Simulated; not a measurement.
# Pt3Br: from a trial structure to a relaxed crystal

These are results of DFT PBE, scalar-relativistic, plane waves, PAW, not measurements. Cutoff 420 eV, Γ-centred k mesh, Gaussian smearing, no spin polarisation in the final step.

Pt3Br was placed on the Li3N structure type (P6/mmm, No. 191), with Br in place of N, Pt in place of Li, at a guessed volume.

```yaml
crystal:
  lattice:
    - [4.41753, 0.00000, 0.00000]
    - [-2.20876, 3.82569, 0.00000]
    - [0.00000, 0.00000, 4.66224]
  atoms:
    - { symbol: Pt, position: [0.00000, 0.00000, 0.50000] }
    - { symbol: Pt, position: [0.33333, 0.66667, 0.00000] }
    - { symbol: Pt, position: [0.66667, 0.33333, 0.00000] }
    - { symbol: Br, position: [0.00000, 0.00000, 0.00000] }
```

Steps on the 6×6×4 mesh (4 atoms). 5 of 5 steps are shown, and the free energy counts from the last. Trial steps that were taken back and renewals of the plane-wave basis can be among the rows.

```tsv
step	ΔF (meV/atom)	V (Å³/atom)	P (GPa)
1	159.7	19.70	18.59
2	4.0	22.06	2.20
3	1.0	22.41	0.62
4	0.7	22.56	-0.01
5	0.0	22.56	-0.01
```

A final relaxation ran on a 12×12×10 mesh. The relaxed crystal, P6/mmm (No. 191):

```cif
data_structure
_symmetry_space_group_name_H-M 'P6/mmm'
_symmetry_Int_Tables_number 191
_cell_length_a 4.6694
_cell_length_b 4.6694
_cell_length_c 4.7729
_cell_angle_alpha 90.000
_cell_angle_beta 90.000
_cell_angle_gamma 120.000
_cell_volume 90.13
loop_
_atom_site_label
_atom_site_type_symbol
_atom_site_symmetry_multiplicity
_atom_site_Wyckoff_symbol
_atom_site_fract_x
_atom_site_fract_y
_atom_site_fract_z
_atom_site_occupancy
Pt1 Pt 1 b 0.00000 0.00000 0.50000 1
Pt2 Pt 2 c 0.33333 0.66667 0.00000 1
Br1 Br 1 a 0.00000 0.00000 0.00000 1
```

```
Volume per atom          : 22.53 Å³
Density                  : 12.26 g/cm³
Energy over the elements : 1.33 eV/atom
Gap on the 12×12×10 mesh : 0 eV (a metal)
```

Formation energies are uncorrected and refer to the elements' standard structures at the same level.

The final run used a 12×12×10 mesh on its 4-atom cell and 0.10 eV smearing. The k mesh leaves about 4 meV/atom of noise in metals. Spin–orbit coupling is left out.

A structure relaxed within its symmetry needn't be a true minimum.

Cost: 3 runs of about 1.3 core-minutes in all, on Arm Neoverse V2 (shared hosts).